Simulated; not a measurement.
The calculation used DFT PBE, scalar-relativistic, plane waves, PAW. All cells share a 420 eV cutoff and Γ-centred k meshes spaced about 0.3 Å⁻¹ or finer (0.25 for metals, 2π included). These runs have no spin polarisation.

These are static total energies at zero pressure.

Two forms of Ti3Si2Br were relaxed alike.

A. Space group P6/mmm (No. 191), hexagonal, a = 5.852 Å, c = 3.842 Å. Ti is surrounded by 4 Si at 2.56 Å, 2 Br at 2.93 Å and 4 Ti at 2.93 Å; around Si lie 6 Ti at 2.56 Å; around Br lie 6 Ti at 2.93 Å.

B. Space group P-3m1 (No. 164), trigonal, a = 3.740 Å, c = 9.165 Å. Ti on a site of symmetry -3m is surrounded by 6 Si at 2.54 Å; Ti on a site of symmetry 3m is surrounded by 3 Si at 2.45 Å and 3 Br at 3.00 Å; around Si lie 6 Ti at 2.45–2.54 Å; Br is surrounded by 6 Ti at 3.00 Å.

Task: Which form is favoured at zero pressure, and by what margin per atom?

Result: B is lower, by 75 meV/atom. A has space group P6/mmm (No. 191), 19.0 Å³/atom and no gap on its mesh; B has space group P-3m1 (No. 164), 18.5 Å³/atom and no gap. Both come from trial cells of a structure search, whose lowest cell (P2_1/m, 20.4 Å³/atom) lies 130 meV/atom below the lower of the two.

Trial moments fell under 0.15 μB along the way in P6/mmm and P-3m1; another start might hold them. B has imaginary phonons (to 85i cm⁻¹), so it is a saddle point at this level. A kick in its own cell came back all the same. Other cells relaxed within their symmetry can be saddle points. Some types were kept out of the candidates beforehand, so the set may lack a known form.

Wall time of the runs, where recorded: PBE cell relaxation (5 runs, 6 to 12 atoms), 35 to 94 s each on 1 to 4 threads; PBE phonon run, 4.7 min on 3 threads. They ran on Intel Xeon Platinum 8375C (Ice Lake). Launch command of the longest: `dft run input.yaml --threads 3 --pin off --max-ram 7680MiB --backend cpu --events-out ev --progress --plain --runs-dir out`. Each time covers all that its run computed. The hosts were shared, so the times are rough. The program was a development build.
